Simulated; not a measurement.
Structure: an ordered 8-atom cell of In2PN on the zincblende lattice (R3m), at its r2SCAN minimum. The symmetry is R3m (No. 160, trigonal); conventional cell a = 3.841 Å, c = 38.184 Å, 20.33 Å³ an atom. N has 4 In at 2.17–2.29 Å; N has 4 In at 2.16–2.30 Å; P has 4 In at 2.46–2.55 Å; P has 4 In at 2.47–2.52 Å; In has 4 N at 2.16–2.29 Å; In has 3 N at 2.30 Å and 1 P at 2.55 Å; In has 4 P at 2.46–2.52 Å; In has 1 N at 2.17 Å and 3 P at 2.47 Å.

```yaml
crystal:
  lattice:
    - [1.92073, 1.10893, 12.72802]
    - [-1.92073, 1.10893, 12.72802]
    - [0.00000, -2.21787, 12.72802]
  atoms:
    - { symbol: N, position: [0.00589, 0.00589, 0.00589] }
    - { symbol: N, position: [0.74449, 0.74449, 0.74449] }
    - { symbol: P, position: [0.49350, 0.49350, 0.49350] }
    - { symbol: P, position: [0.25419, 0.25419, 0.25419] }
    - { symbol: In, position: [0.68784, 0.68784, 0.68784] }
    - { symbol: In, position: [0.42664, 0.42664, 0.42664] }
    - { symbol: In, position: [0.18826, 0.18826, 0.18826] }
    - { symbol: In, position: [0.94919, 0.94919, 0.94919] }
```

The questions ask for values computed with an electronic-structure code on this geometry. These are computed values for a non-magnetic cell that may be hypothetical; none is a measurement.

(1) What gap does PBE give, and where are the band edges?

(2) Estimate the gap with PBE+SOC on 8×8×8.

(3) What does r2SCAN give for the gap (8×8×8 mesh)?

(4) What do these levels agree on?

Answers

(1) PBE gives no gap: the lowest nominally empty band dips 0.25 eV below the top of the last filled one (its bottom at Γ–S₀ (0.20 of the way from Γ), the top at Γ), so the cell is a metal or semimetal at this level.

(2) With PBE+SOC the bands overlap by 0.22 eV (counted from 1, band 72 peaks at Γ and band 73 bottoms out at Γ–S₀ (0.20 of the way from Γ)): no gap.

(3) r2SCAN gives no gap: the lowest nominally empty band dips 0.22 eV below the top of the last filled one (its bottom at Γ–S₀ (0.20 of the way from Γ), the top at Γ), so the cell is a metal or semimetal at this level.

(4) No level opens a gap, but no hybrid is among them, and semilocal functionals can close a real gap.

Only the levels marked +SOC include spin-orbit coupling.

Where an edge lies off the special points, it is a point of the mesh or the k point where a search put PBE's edge or least direct gap, reused for the other functionals, whose own edges may lie a little apart.

Cost: 5 timed runs behind this (inputs of 8 atoms) took 20 s to 3 min of wall time each (median 1.8 min), on 4 threads of Arm Neoverse V1. Among them: PBE band structure, 20 s; r2SCAN single point, 32 s; PBE relaxation, 1.8 min; r2SCAN relaxation, 3 min. Launch command: `dft run input.yaml --threads 4 --pin off --max-ram 6451MiB --backend cpu --events-out ev --progress --plain --runs-dir out`. The times give a sense of scale, and aren't a controlled comparison. The hosts were shared with other jobs. The program was a development build.
